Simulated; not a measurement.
input.yaml

```yaml
crystal:
  lattice:
    - [2.5395968404, 0.0, 0.0]
    - [-1.2697984202, 2.1993553792, 0.0]
    - [0.0, 0.0, 4.1745959768]
  atoms:
    - { symbol: Ni, position: [0.3333333333, 0.6666666667, 0.25] }
    - { symbol: Ni, position: [0.6666666667, 0.3333333333, 0.75] }
hamiltonian:
  xc: rpbe
  pseudopotentials:
    kind: paw
    paw:
      Ni: "pseudopotentials/Ni.paw"
basis:
  ecutwfc: 420
  fft_grid_basis: typed
kpoints:
  mp_grid: { grid: [16, 16, 9], shift: [0, 0, 0] }
magnetization:
  spin_polarized: false
scf:
  occupations: { method: fermi_dirac, width: 0.1 }
  lower_state_search: "off"
output:
  stress: true
```

Terminal output

```
Engine: dft, aarch64-unknown-linux-gnu
Pseudopotentials: kind: paw
Pseudopotential: Ni, paw, valence charge 18, recommended cutoff 420 eV (normal) 
Functional definition: RPBE
  parameter kappa = 0.804
  parameter beta = 0.06672455060314922
  exchange = rpbe_x(kappa = kappa, mu = beta*pi^2/3)
  correlation = pbe_c(beta = beta)
Crystal: 2 atoms, lattice volume = 23.317 Å³
Basis set: ecut = 420 eV, 463 PW (Γ)
Bands: 22, of which v1, the nominal top of the filled ones, is band 18 counted from 1 (17 counted from 0)
Symmetry: 24 space group operations
Space group: P63/mmc (ITA 194), of the structure as read, at distance tolerance 2.9e-5 Å
k-points: 150 of 2304
Non-local potential: Ni, projectors of the file, l = 0: 3, l = 1: 2, l = 2: 3, l = 3: 1
PAW form: soft (Blöchl's): semilocal exchange-correlation on the pseudo side does not see the compensation charge
PAW frozen core: Ni, regenerated for the run's functional, and the local potential with it (the file was generated under x = pbe(κ = 0.804, μ = 0.2195149727645171), c = pbe(β = 0.06672455060314922))
PAW one-centre angular grid: Ni, 590 points (default); XC on 64 Gauss nodes
Initial density: superposition of atomic densities (neutral atoms: chi_scale 0, normalization atom), corrected by the library's trained network
Initial wavefunctions: pseudopotential atomic-orbital guess
Functional: x = rpbe, c = pbe(β = 0.06672455060314922)
SCF iter   1: F=—  HF=-11689.388690 eV  |F-HF|=—  |Δ(HF+E_count)|=         —  Δρ=8.94e-3  dr2=7.64e-3  ethr=1.77e-3  ⟨swp⟩=4.4  Hψ=12040  notcnv=0
SCF iter   2: F=—  HF=-11689.387797 eV  |F-HF|=—  |Δ(HF+E_count)|=   8.94e-4  Δρ=2.87e-3  dr2=8.04e-4  ethr=2.12e-5  ⟨swp⟩=2.5  Hψ=6982  notcnv=0
SCF iter   3: F=—  HF=-11689.387909 eV  |F-HF|=—  |Δ(HF+E_count)|=   1.12e-4  Δρ=5.90e-4  dr2=2.29e-5  ethr=2.23e-6  ⟨swp⟩=2.5  Hψ=5036  notcnv=0
SCF iter   4: F=—  HF=-11689.387934 eV  |F-HF|=—  |Δ(HF+E_count)|=   2.58e-5  Δρ=2.64e-4  dr2=3.33e-6  ethr=6.37e-8  ⟨swp⟩=2.5  Hψ=5426  notcnv=0
SCF iter   5: F=—  HF=-11689.387934 eV  |F-HF|=—  |Δ(HF+E_count)|=   7.87e-9  Δρ=3.31e-5  dr2=1.12e-7  ethr=9.25e-9  ⟨swp⟩=1.9  Hψ=5189  notcnv=0
SCF iter   6: F=-11689.387934 eV  HF=-11689.387934 eV  |F-HF|=3.53e-9  |Δ(HF+E_count)|=   1.03e-7  Δρ=5.55e-6  dr2=2.69e-9  ethr=2.78e-10  ⟨swp⟩=4.1  Hψ=12376  notcnv=0
SCF 1 converged in 6 iterations: F = -11689.387934 eV  dr2 = 2.69e-9
SCF converged after 6 iterations
Free energy (F): -11689.387934 eV
Harris-Foulkes:  -11689.387934 eV  (|F-HF|=3.53e-9)
Internal energy: -11689.188117 eV  (E = F + TS)
E sigma→0 (E₀):  -11689.288026 eV
Entropy (-TS):   -0.199817 eV (-99.909 meV/atom)
Fermi energy:    16.642148 eV
--- Per-component energies (eV) ---
  E_band       = -612.448146
  E_kinetic    = 561.733832
  E_local      = -7106.084400  (includes V_loc(G=0)·N_el)
  E_nonlocal   = 1273.707062
  E_hartree    = 2964.456201
  E_xc         = -168.154770
  E_vxc        = -216.459199  (∫ρ·V_xc dr)
  E_paw        = -3272.252192  (= ΣΔE_a)
  E_vpaw       = -1054.253454  (= ΣTr[D̂ρ^β])
  E_aug_tail   = 0.000896  (compensation charges beyond the density's cutoff)
  E_ewald      = -5942.506055
  E_core_change = -0.088691  (= ΣΔE_core)
  E_smearing   = -0.199817  (= −TS)
  E_closure    = 0.000000  (closes the sum)
  Σ components = -11689.387934   (vs F -11689.387934, Δ=0.00e0)
--- Stress (GPa, compression-positive) ---
       -6.362619      -0.000000       0.000000
       -0.000000      -6.362619       0.000000
        0.000000       0.000000      -6.421160
  P = ⅓ Tr σ = -6.3821 GPa (-63.821 kbar)
```

The RPBE equation of state behind this (2 atoms in its input) took 1.5 s (wall time) on 2 threads of Arm Neoverse V2. The host was shared, so the time is rough. The program was a development build.
